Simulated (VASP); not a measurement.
# Lu2Se3 in VASP: the effect of functional

Crystal: Lu2Se3.

```
CELL_PARAMETERS angstrom
4.05058 0.00000 0.00000
-2.02529 3.50791 0.00000
0.00000 0.00000 10.60520
ATOMIC_POSITIONS crystal
Lu 0.66667 0.33333 0.17519
Lu 0.33333 0.66667 0.82481
Se 0.66667 0.33333 0.69599
Se 0.33333 0.66667 0.30401
Se 0.00000 0.00000 0.00000
```

The cell was built by a generator and needn't be a form met in nature.

Alike in all runs:

| Property | Result |
| --- | --- |
| Program | VASP 6.6.1 |
| Task | band structure |
| Potentials or basis | VASP PAW PBE potentials, release 64 (Lu, Se) |
| Cutoff | 520 eV |
| k mesh | 6 × 6 × 3 |
| Occupations | fermi-dirac, width 0.05 eV |
| Spin | no spin polarisation |

```csv
functional,gap on the mesh (eV),pressure (GPa),largest force (eV/Å)
LDA,1.78,-3.9,0.43
PBEsol,1.85,-2.2,0.23
RPBE,2.01,2.0,0.20
revPBE,1.99,1.5,0.15
BLYP,2.00,2.8,0.23
AM05,1.88,-1.9,0.25
PW91,1.92,0.2,0.02
r2SCAN,2.36,-0.7,0.14
SCAN,?,?,?
```

What does the run with functional SCAN give?

gap on the mesh 2.32 eV; pressure -1.6 GPa; largest force 0.26 eV/Å.

Caveats: the PAW data sets were made with another functional, which shifts forces and pressure a little; spin-orbit coupling is left out, which moves the levels of the heavy elements; this functional lacks dispersion, which binds the layers, so the pressure and a relaxed spacing across them are unreliable (some runs).

A k mesh can miss the band edges.

Runs at the PBE level aren't shown here.

Timing: 9 timed runs behind this (inputs of 5 atoms) took 9.3 to 33 min of wall time each (median 9.6 min), on one MPI rank of Intel Xeon Platinum 8488C (Sapphire Rapids). For example: PW91 band structure, 9.3 min; revPBE band structure, 9.5 min; BLYP band structure, 9.5 min; PBEsol band structure, 9.7 min; RPBE band structure, 9.7 min; SCAN band structure, 33 min. Each time covers all that its run computed. The hosts were shared with other jobs.
